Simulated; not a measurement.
**MgH2 (P4_2/mnm): the host for defect calculations**

Aim: the runs on the perfect crystal MgH2 (P4_2/mnm) that a defect calculation needs first.

Main program and level: unnamed code; plane-wave PAW DFT, PBE; relaxation of the host's cell and atoms; PAW set soft_1, in the first sound run; inputs show where later runs differ.

### 1. Starting point

Symmetry: P4_2/mnm, No. 136, tetragonal system. Conventional cell: a = 4.477 Å, b = 4.477 Å, c = 2.993 Å, α = 90.00°, β = 90.00°, γ = 90.00°. Mg has 6 H at 1.93 to 1.94 Å nearest. H has 3 Mg at 1.93 to 1.94 Å nearest. Farther neighbours are not listed.

### 2. Host cell relaxation

Lattice and positions are set free, within the symmetry that the program keeps.

The input, cell/input.yaml:

```yaml
crystal:
  lattice:
    - [4.476694, 0.0, 0.0]
    - [0.0, 4.476694, 0.0]
    - [0.0, 0.0, 2.992537]
  atoms:
    - { symbol: Mg, position: [0.5, 0.5, 0.5] }
    - { symbol: Mg, position: [0.0, 0.0, 0.0] }
    - { symbol: H, position: [0.695572, 0.695572, 0.0] }
    - { symbol: H, position: [0.804428, 0.195572, 0.5] }
    - { symbol: H, position: [0.304428, 0.304428, 0.0] }
    - { symbol: H, position: [0.195572, 0.804428, 0.5] }
basis:
  ecutwfc: 420
  xc_grid: 2
hamiltonian:
  xc: pbe
  pseudopotentials: { kind: paw, paw: { folder: soft_1 } }
kpoints:
  mp_grid: { grid: [6, 6, 9] }
scf:
  occupations: { method: fixed }
  max_iter: 100
relax:
  f_tol: 0.005
  max_steps: 60
  cell: {}
output:
  forces: true
  stress: true
checkpoint:
  write: "../cell.run"
  compress: false
  write_wavefunctions: false
  write_every: 100000
```

Run with:

```sh
dft run input.yaml --threads 4 --pin off --max-ram 17899MiB --backend cpu --events-out ev --progress --plain --runs-dir out
```

Numbers of over 12 decimals in the logs are rounded to 6 here.

Log:

```text
[... repeated set-up lines and file paths are left out, and long positions are rounded to six places ...]
Engine: dft, x86_64-unknown-linux-gnu
Pseudopotentials: kind: paw
Pseudopotential: Mg, paw, valence charge 10, recommended cutoff 420 eV (normal), soft_1/Mg.paw
Pseudopotential: H, paw, valence charge 1, recommended cutoff 420 eV (normal), soft_1/H.paw
Functional definition: PBE
  parameter kappa = 0.804
  parameter beta = 0.066725
  exchange = pbe_x(kappa = kappa, mu = beta*pi^2/3)
  correlation = pbe_c(beta = beta)
Crystal: 6 atoms, lattice volume = 59.973 Å³
Basis set: ecut = 420 eV, 1179 PW (Γ), exchange–correlation on 60×60×48 points (8 copies of the dense FFT grid, shifted against one another)
Bands: 18, of which v1, the nominal top of the filled ones, is band 12 counted from 1 (11 counted from 0)
Symmetry: 16 space group operations
Space group: P42/mnm (ITA 136), of the structure as read, at distance tolerance 3.9e-5 Å
k-points: 50 of 324
Non-local potential: Mg, projectors of the file, l = 0: 3, l = 1: 2, l = 2: 1
Non-local potential: H, projectors of the file, l = 0: 2, l = 1: 1
PAW form: soft (Blöchl's): semilocal exchange-correlation on the pseudo side does not see the compensation charge
PAW one-centre angular grid: Mg, 110 points (default); XC on 64 Gauss nodes
PAW one-centre angular grid: H, 110 points (default); XC on 64 Gauss nodes
Initial density: superposition of atomic densities (chi_scale 0.1, normalization cell, long waves kept (reshape's long-wave potential 0.00 eV rms))
Initial wavefunctions: pseudopotential atomic-orbital guess
Functional: x = pbe(κ = 0.804, μ = 0.219515), c = pbe(β = 0.066725)
SCF iter   1: F=—  HF=-3913.211786 eV  |F-HF|=—  |Δ(HF+E_count)|=         —  Δρ=7.97e-2  dr2=3.29e0  ethr=3.10e-3  ⟨swp⟩=4.9  Hψ=3818  notcnv=0  defer=175
preconditioner: auto → none  [insulator: Δε(μ)=4.782 eV  Ē_g=10.687 eV  n_scr=10 (ndim 8)  ℏωp=13.6 eV  f_vac=0.000  ε∞_Penn≈2.6]
SCF iter   2: F=—  HF=-3912.267789 eV  |F-HF|=—  |Δ(HF+E_count)|=   9.44e-1  Δρ=2.59e-2  dr2=3.78e-1  ethr=3.10e-3  ⟨swp⟩=2.0  Hψ=1629  notcnv=0  defer=168
SCF iter   3: F=—  HF=-3912.176406 eV  |F-HF|=—  |Δ(HF+E_count)|=   9.14e-2  Δρ=2.44e-3  dr2=1.33e-3  ethr=1.58e-3  ⟨swp⟩=2.0  Hψ=1126  notcnv=0  defer=136
automatic band count: iteration 3 solves 17 bands in place of 18: the levels show a gap, and the empty bands left out lie too high to hold charge; the band table lists the bands solved (type scf.n_extra_bands for more)
SCF iter   4: F=—  HF=-3912.178684 eV  |F-HF|=—  |Δ(HF+E_count)|=   2.28e-3  Δρ=3.51e-4  dr2=3.19e-5  ethr=5.56e-6  ⟨swp⟩=2.1  Hψ=1118  notcnv=0  defer=149
SCF iter   5: F=—  HF=-3912.178903 eV  |F-HF|=—  |Δ(HF+E_count)|=   2.19e-4  Δρ=1.71e-5  dr2=1.05e-7  ethr=1.33e-7  ⟨swp⟩=2.5  Hψ=1213  notcnv=0  defer=145
SCF iter   6: F=-3912.178904 eV  HF=-3912.178904 eV  |F-HF|=1.36e-10  |Δ(HF+E_count)|=   2.25e-7  Δρ=1.53e-6  dr2=7.65e-10  ethr=4.17e-10  ⟨swp⟩=4.8  Hψ=2867  notcnv=0
SCF 1 converged in 6 iterations: F = -3912.178904 eV  dr2 = 7.65e-10
  greatest PAW one-centre occupation: 1.000 electrons in one spin orbital (limit 2), on the Mg atom at site 1 (counted from 0), in its partial waves of l = 0
relax step   1: F+E_penalty+E_count = -3912.17890359 eV  Δ(F+E_penalty+E_count) = +0.000e0 eV  max|allowed force component| = 5.130e-3 eV/Å  Δτ_max = 0.0000 Å  P = +1.294 GPa  Ω = 59.973 Å³  (6 SCF iters, dr2 threshold 1.00e-7 eV, accepted)
[... the SCF cycles and remarks between the steps are left out from here to the last step ...]
relax step   2: F+E_penalty+E_count = -3912.18376367 eV  Δ(F+E_penalty+E_count) = -4.860e-3 eV  max|allowed force component| = 1.658e-3 eV/Å  Δτ_max = 0.0004 Å  P = -0.026 GPa  Ω = 61.474 Å³  energy of the carried Pulay correction = -9.476e-4 eV  (4 SCF iters, dr2 threshold 6.00e-7 eV, accepted)
relax step   3: F+E_penalty+E_count = -3912.18378630 eV  Δ(F+E_penalty+E_count) = -2.263e-5 eV  max|allowed force component| = 1.807e-3 eV/Å  Δτ_max = 0.0002 Å  P = -0.000 GPa  Ω = 61.456 Å³  energy of the carried Pulay correction = -9.369e-4 eV  (3 SCF iters, dr2 threshold 1.89e-8 eV, accepted)
Basis set: ecut = 420 eV, 1187 PW (Γ), exchange–correlation on 64×64×48 points (8 copies of the dense FFT grid, shifted against one another)
Initial wavefunctions: pseudopotential atomic-orbital guess (no wavefunctions were taken with the density)
iter 1 solved again at ethr=4.34e-8 eV; its pass at ethr=3.10e-3 eV (dr2=1.04e-5 eV) is discarded
SCF iter   1: F=—  HF=-3912.183090 eV  |F-HF|=—  |Δ(HF+E_count)|=         —  Δρ=3.96e-4  dr2=2.39e-6  ethr=4.34e-8  ⟨swp⟩=3.6  Hψ=6250  notcnv=0  defer=197
SCF iter   2: F=—  HF=-3912.184335 eV  |F-HF|=—  |Δ(HF+E_count)|=   1.25e-3  Δρ=1.97e-4  dr2=5.41e-7  ethr=9.98e-9  ⟨swp⟩=2.0  Hψ=1009  notcnv=0  defer=192
SCF iter   3: F=—  HF=-3912.184769 eV  |F-HF|=—  |Δ(HF+E_count)|=   4.33e-4  Δρ=2.18e-5  dr2=8.78e-9  ethr=2.26e-9  ⟨swp⟩=2.0  Hψ=1011  notcnv=0  defer=194
SCF iter   4: F=—  HF=-3912.184774 eV  |F-HF|=—  |Δ(HF+E_count)|=   5.19e-6  Δρ=7.68e-7  dr2=1.33e-10  ethr=3.66e-11  ⟨swp⟩=2.4  Hψ=1123  notcnv=0  defer=194
SCF iter   5: F=-3912.184774 eV  HF=-3912.184774 eV  |F-HF|=9.55e-12  |Δ(HF+E_count)|=   1.03e-9  Δρ=1.84e-7  dr2=9.68e-12  ethr=1.00e-12  ⟨swp⟩=4.2  Hψ=2910  notcnv=0
SCF 4 converged in 5 iterations: F = -3912.184774 eV  dr2 = 9.68e-12
relax step   4: F+E_penalty+E_count = -3912.18477385 eV  Δ(F+E_penalty+E_count) = -9.875e-4 eV  max|allowed force component| = 1.791e-3 eV/Å  Δτ_max = 0.0000 Å  P = +0.012 GPa  Ω = 61.456 Å³  stress off target by 1.75e-2 GPa  SCF on the basis re-selected at this cell (its energy is not comparable with the rows above)  (5 SCF iters)
basis re-selected at this cell: Δ(F+E_penalty+E_count) = -9.875e-4 eV, ΔP = +0.012 GPa vs the last step (what re-selecting the basis moved, of the pressure what is left beyond the Pulay correction that the steps carried, after the strain that the cell walked [...]
SCF converged after 5 iterations
Free energy (F): -3912.184774 eV
Harris-Foulkes:  -3912.184774 eV  (|F-HF|=9.55e-12)
Internal energy: -3912.184774 eV  (E = F + TS)
E sigma→0 (E₀):  -3912.184774 eV
Fermi energy:    1.771817 eV
--- Per-component energies (eV) ---
  E_band       = -753.262047
  E_kinetic    = 195.942891
  E_local      = -3635.399995  (includes V_loc(G=0)·N_el)
  E_nonlocal   = 391.598204
  E_hartree    = 1250.411679
  E_xc         = -89.851430
  E_vxc        = -115.955759  (∫ρ·V_xc dr)
  E_paw        = -604.532104  (= ΣΔE_a)
  E_vpaw       = -90.265809  (= ΣTr[D̂ρ^β])
  E_aug_tail   = -0.005108  (compensation charges beyond the density's cutoff)
  E_ewald      = -1420.348911
  E_smearing   = -0.000000  (= −TS)
  E_closure    = -0.000000  (closes the sum)
  Σ components = -3912.184774   (vs F -3912.184774, Δ=0.00e0)
--- Forces (eV/Å), atoms counted from 1 ---
  atom   1  Mg     0.00000000     0.00000000     0.00000000
  atom   2  Mg     0.00000000    -0.00000000     0.00000000
  atom   3  H     -0.00179125    -0.00179125     0.00000000
  atom   4  H      0.00179125    -0.00179125     0.00000000
  atom   5  H      0.00179125     0.00179125     0.00000000
  atom   6  H     -0.00179125     0.00179125     0.00000000
  max |Σ_I F_I| component: 6.51e-19 eV/Å
--- Stress (GPa, compression-positive) ---
        0.017512       0.000000       0.000000
        0.000000       0.017512       0.000000
        0.000000       0.000000       0.000371
  P = ⅓ Tr σ = 0.0118 GPa (0.118 kbar)
--- Relaxed structure (3 steps of the walk, 3 accepted, 1 SCFs on fresh bases) ---
  F+E_penalty+E_count = -3912.18477385 eV   max|allowed force component| = 1.791e-3 eV/Å   (the final SCF, on the basis selected at the relaxed cell)
  cell:  # Å, volume = 61.4564 Å³
    - [4.516289, 0, 0.0]
    - [0, 4.516289, 0.0]
    - [0.0, 0.0, 3.013032]
  atoms:
    - { symbol: Mg, position: [0.500000, 0.500000, 0.500000] }
    - { symbol: Mg, position: [0, 0, 0.0] }
    - { symbol: H, position: [0.695657, 0.695657, 0.0] }
    - { symbol: H, position: [0.804343, 0.195657, 0.500000] }
    - { symbol: H, position: [0.304343, 0.304343, 0.0] }
    - { symbol: H, position: [0.195657, 0.804343, 0.500000] }
```

Wall time 1.5 s (4 threads of AMD EPYC 9R45, shared host); peak memory 0.42 GiB; 3.3 s of CPU time.

Step by step:

```tsv
step	energy less that of the first step (eV)	largest force component (eV/Å)	pressure (GPa)	volume (Å³)
1	0.0000	0.0051	1.29	59.97
2	-0.0049	0.0017	-0.03	61.47
3	-0.0049	0.0018	0.00	61.46
4*	-0.0059	0.0018	0.01	61.46
```

Relaxation steps marked * repeat the geometry before them on a plane-wave basis chosen anew for their cell, so energy and pressure can jump there.

Forces are held to the 16 operations that the run works with; a distortion that breaks them can't arise in this run.

```tsv
conventional cell, symmetrised	before	after	change
a (Å)	4.477	4.516	+0.9 %
b (Å)	4.477	4.516	+0.9 %
c (Å)	2.993	3.013	+0.7 %
volume (Å³/atom)	10.00	10.24	+2.5 %
```

This step gave:

- pressure: 0.01180 GPa

The relaxation ends with a largest force component of 0.0018 eV/Å and a pressure of 0.01 GPa.

### 3. Dielectric tensors of the host

The response to a uniform electric field gives the electronic dielectric tensor.

This step: plane-wave PAW DFPT, PBEsol; dielectric tensors, Born charges and zone-centre modes of the host; PAW set soft_1.

The input, eps/input.yaml:

```yaml
crystal:
  lattice:
    - [4.516289412, 0.0, 0.0]
    - [0.0, 4.516289412, 0.0]
    - [0.0, 0.0, 3.0130324749]
  atoms:
    - { symbol: Mg, position: [0.5, 0.5, 0.5] }
    - { symbol: Mg, position: [0.0, 0.0, 0.0] }
    - { symbol: H, position: [0.6956570259, 0.6956570259, 0.0] }
    - { symbol: H, position: [0.8043429741, 0.1956570259, 0.5] }
    - { symbol: H, position: [0.3043429741, 0.3043429741, 0.0] }
    - { symbol: H, position: [0.1956570259, 0.8043429741, 0.5] }
basis:
  ecutwfc: 420
hamiltonian:
  xc: pbesol
  pseudopotentials: { kind: paw, paw: { folder: soft_1 }, xc_functional: pbe }
kpoints:
  mp_grid: { grid: [5, 5, 8] }
scf:
  occupations: { method: fixed }
  max_iter: 100
phonons:
  method: dfpt
  dielectric: true
  rigid_motions: translations
```

Log:

```text
[...]
Crystal: 6 atoms, lattice volume = 61.456 Å³
Basis set: ecut = 420 eV, 1187 PW (Γ), exchange–correlation on 64×64×48 points (8 copies of the dense FFT grid, shifted against one another)
Bands: 18, of which v1, the nominal top of the filled ones, is band 12 counted from 1 (11 counted from 0)
Symmetry: 16 space group operations
k-points: 101 of 200 (irreducible under 1 space group operation, time reversal used)
[...]
SCF iter   1: F=—  HF=-3888.760290 eV  |F-HF|=—  |Δ(HF+E_count)|=         —  Δρ=7.21e-2  dr2=2.85e0  ethr=3.10e-3  ⟨swp⟩=4.9  Hψ=7709  notcnv=0  defer=363
[...]
SCF iter   7: F=-3887.786783 eV  HF=-3887.786783 eV  |F-HF|=1.32e-11  |Δ(HF+E_count)|=  5.27e-10  Δρ=1.68e-7  dr2=9.31e-12  ethr=1.00e-12  ⟨swp⟩=11.8  Hψ=10738  notcnv=0
SCF 1 converged in 7 iterations: F = -3887.786783 eV  dr2 = 9.31e-12
[...]
NSCF: frozen V_eff on 6 k-points
DFPT response loops at Γ: preconditioner auto → none (the input reference at scf.mixing.eps_inf says where Resta's filter doesn't serve); β = 0.50; Broyden in place of MSR1
── the response to a field inside a basis, on 6×6×8 k-points: an SCF that follows is theirs, and a resumed run solves both again ──
Bands: 13, of which v1, the nominal top of the filled ones, is band 12 counted from 1 (11 counted from 0)
k-points: 24 of 288
[...]
Eigensolver: Dense (24 Hₖ)
SCF iter   1: F=—  HF=-3887.784617 eV  |F-HF|=—  |Δ(HF+E_count)|=         —  Δρ=1.70e-4  dr2=4.47e-6  ethr=1.00e-1
[...]
SCF iter   3: F=-3887.784624 eV  HF=-3887.784624 eV  |F-HF|=7.83e-9  |Δ(HF+E_count)|=   2.08e-6  Δρ=5.87e-6  dr2=7.28e-9  ethr=4.53e-9
SCF 1 converged in 3 iterations: F = -3887.784624 eV  dr2 = 7.28e-9
[...]
SCF converged after 7 iterations
Free energy (F): -3887.786783 eV
[...]
Internal energy: -3887.786783 eV  (E = F + TS)
E sigma→0 (E₀):  -3887.786783 eV
Fermi energy:    1.750941 eV
[...]
--- Band table (eV; the first three rows and the last of 101) ---
[...]
[... further k-points left out ...]
--- Phonons (Γ-DFPT): 4 representative perturbations + reference, on 101 of 200 k-points (Σ response iterations 14) ---
  k mesh reduced under 1 symmetry operation, with k and −k counted as one. Each operation leaves every solved perturbation unchanged. A smaller set is not considered because the run solves the response to a homogeneous field
  ASR residual: 2.152e-4 → 0.000e0 eV/Å²; symmetrization residual: 2.458e-7 eV/Å²
  ASR residual per site (eV/Å²): 2.15e-4 2.15e-4 3.79e-5 3.79e-5 3.79e-5 3.79e-5
  Γ frequencies (cm⁻¹): 0.00 0.00 0.00 178.69 261.96 293.51 293.51 493.14 493.14 738.27 860.98 967.66 967.66 1100.82 1174.52 1174.52 1277.07 1444.92
  ε∞ (high-frequency dielectric tensor):
        4.151791     0.000000     0.000000
        0.000000     4.151791     0.000000
        0.000000     0.000000     4.195855
  ε⁰ (static dielectric tensor: ions relaxed, cell fixed):
       11.834067     0.000000     0.000000
        0.000000    11.834067    -0.000000
        0.000000    -0.000000     8.634341
  ε⁰ − ε∞ (ionic part):
        7.682276     0.000000     0.000000
        0.000000     7.682276    -0.000000
        0.000000    -0.000000     4.438486
  softest optical mode at Γ: 178.69 cm⁻¹; the repairs (sum rule, projections) moved no ω² at Γ by more than (3.39 cm⁻¹)²
  Born effective charges Z* (e; rows j = field, columns β = displacement):
    site 0:
         1.86266   -0.13537    0.00000
        -0.13537    1.86266    0.00000
         0.00000    0.00000    1.95573
    site 1:
         1.86266    0.13537    0.00000
         0.13537    1.86266    0.00000
         0.00000    0.00000    1.95573
    site 2:
        -0.93133   -0.22568    0.00000
        -0.22568   -0.93133    0.00000
         0.00000    0.00000   -0.97786
    site 3:
        -0.93133    0.22568    0.00000
         0.22568   -0.93133    0.00000
         0.00000    0.00000   -0.97786
    site 4:
        -0.93133   -0.22568    0.00000
        -0.22568   -0.93133    0.00000
         0.00000    0.00000   -0.97786
    site 5:
        -0.93133    0.22568    0.00000
         0.22568   -0.93133    0.00000
         0.00000    0.00000   -0.97786
  Z* charge neutrality: 9.125e-4 e pre-enforcement
  solved inside a basis spanned on kpoints, on 6×6×8 k-points, its susceptibility summed on 10×10×14: ε∞ is read to err by 1.0e-2, Z* by 1.1e-2 e (field_mesh: kpoints solves on kpoints); Z* is corrected for what the basis lacks
  optical modes at Γ without the LO–TO term, one row a degenerate level:
      ω (cm⁻¹)  modes    IR ((D/Å)²/amu)
        178.69      1             0.0000
        261.96      1             0.0000
        293.51      2             0.4844
        493.14      2            90.3284
        738.27      1             0.0000
        860.98      1            94.8037
        967.66      2             0.0000
       1100.82      1             0.0000
       1174.52      2            90.5743
       1277.07      1             0.0000
       1444.92      1             0.0000
  optical modes at Γ + LO–TO along q̂ = [1.0000, 0.0000, 0.0000]:
      ω (cm⁻¹)  modes    IR ((D/Å)²/amu)
        178.69      1             0.0000
        261.96      1             0.0000
[...]
optical modes at Γ + LO–TO along q̂ = [0.0000, 1.0000, 0.0000]:
      ω (cm⁻¹)  modes    IR ((D/Å)²/amu)
[...]
1444.92      1             0.0000
  optical modes at Γ + LO–TO along q̂ = [0.0000, 0.0000, 1.0000]:
      ω (cm⁻¹)  modes    IR ((D/Å)²/amu)
        178.69      1             0.0000
        261.96      1             0.0000
        293.51      2             0.4844
        493.14      2            90.3284
        738.27      1             0.0000
        967.66      2             0.0000
       1100.82      1             0.0000
       1174.52      2            90.5743
       1235.08      1            94.8037
       1277.07      1             0.0000
       1444.92      1             0.0000
```

Wall time 7.4 s (4 threads); peak memory 0.74 GiB.

Electronic dielectric tensor:

```
4.15 0.00 0.00
0.00 4.15 0.00
0.00 0.00 4.20
```

Static dielectric tensor:

```
11.83  0.00  0.00
 0.00 11.83  0.00
 0.00  0.00  8.63
```

The principal values of the electronic dielectric tensor are 4.15, 4.15 and 4.20. The principal values of the static dielectric tensor are 8.63, 11.83 and 11.83.

(Continued in part 2 of 4.)

[Logs are printed without paths, hosts, clocks, repeated set-up lines and the standing remarks that a program may print on its own settings, such as how far it seeks lower states.]

[Hosts, paths, dates, database ids (printed as entryN), source tags and the programs' standing remarks are cut or masked in the printed files.]

[Runs of the host that timed out are not shown.]

[For some hosts the program warned that the k-mesh of the response run may be too coarse for force constants and the static dielectric constant; such warnings are not always shown.]
